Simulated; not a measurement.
Method: DFT PBE, scalar-relativistic, plane waves, PAW. All cells share a 420 eV cutoff and Γ-centred k meshes spaced at most about 0.3 Å⁻¹ (about 0.25 or finer for metals, 2π included). No spin polarisation in the final relaxations.

All energies are static (0 K, no zero-point motion). All come from trial cells, and lower structures may exist.

Task: Order these relaxed structures of K₂SnO₃ by energy, lowest first, with the energy over the lowest of them.
A. Space group P4/mmm (No. 123), tetragonal, a = 3.014 Å, c = 10.216 Å. K is surrounded by 4 O at 2.68 Å, 4 K at 3.01 Å, 4 O at 3.09 Å, 1 K at 3.26 Å and 1 Sn at 3.48 Å; Sn is surrounded by 8 O at 2.47 Å, 4 Sn at 3.01 Å and 2 K at 3.48 Å; O on a site of symmetry 4mm is surrounded by 4 Sn at 2.47 Å, 1 O at 2.48 Å, 4 O at 3.01 Å and 4 K at 3.09 Å; O on a site of symmetry 4/mmm has 8 K at 2.68 Å and 4 O at 3.01 Å.
B. Space group P6_3/mmc (No. 194), hexagonal, a = 6.634 Å, c = 7.844 Å. K on a site of symmetry -6m2 is surrounded by 6 O at 3.32 Å; around K on a site of symmetry -3m lie 6 O at 2.74 Å; Sn has 3 O at 1.91 Å; O has 1 Sn at 1.91 Å, 2 K at 2.74 Å, 4 O at 3.32 Å and 2 K at 3.32 Å.
C. Space group R-3m (No. 166), trigonal, a = 5.990 Å, c = 8.885 Å. K is surrounded by 3 O at 2.43 Å, 1 K at 2.52 Å, 1 Sn at 3.18 Å, 6 O at 3.25 Å and 3 Sn at 3.47 Å; Sn is surrounded by 6 O at 2.28 Å, 2 K at 3.18 Å and 6 K at 3.47 Å; O has 2 Sn at 2.28 Å and 2 K at 2.43 Å.
D. Space group P3m1 (No. 156), trigonal, a = 3.585 Å, c = 11.069 Å. Around K on its first site lie 1 O at 2.35 Å, 3 O at 2.74 Å, 3 O at 3.22 Å and 1 Sn at 3.49 Å; around K on its second site lie 1 O at 2.32 Å and 3 O at 2.72 Å; Sn is surrounded by 3 O at 2.31 Å and 1 K at 3.49 Å; O on its first site is surrounded by 3 Sn at 2.31 Å; 2 more sites not described.

Result: B (0 meV/atom), C (153 meV/atom), A (424 meV/atom), D (881 meV/atom). Forms: B P6_3/mmc; C R-3m; A P4/mmm; D P3m1. Counting O atoms around K and Sn (those within 1.25 times the shortest such distance or 1.15 times the sum of covalent radii, 1.27 where that leaves under three; a plus sign parts nearer from farther groups; the shortest distance is added where it exceeds 1.18 times the sum of covalent radii; a slash parts the counts of unlike sites): B has K 6/6 from 3.3 Å, Sn 3; C has K 3, Sn 6; A has K 4+4, Sn 8 from 2.5 Å; D has K 1+3, Sn 3.

Cells relaxed within their symmetry can be saddle points. The part of the Crystallography Open Database at hand lists K2SnO3 in space group No. 62, which no cell shown has. Some candidate types were left out of the draw beforehand, so a known form may be missing.

Cost: 4 of the runs behind this (PBE cell relaxation; inputs of 6 to 12 atoms) needed 62 s to 6.6 min of wall time each, on one thread of Intel Xeon at 2.7 GHz. Launch command: `dft run input.yaml --threads 1 --pin off --max-ram 2560MiB --backend cpu --events-out ev --progress --plain --runs-dir out`. The hosts were shared with other jobs. The program was a development build.
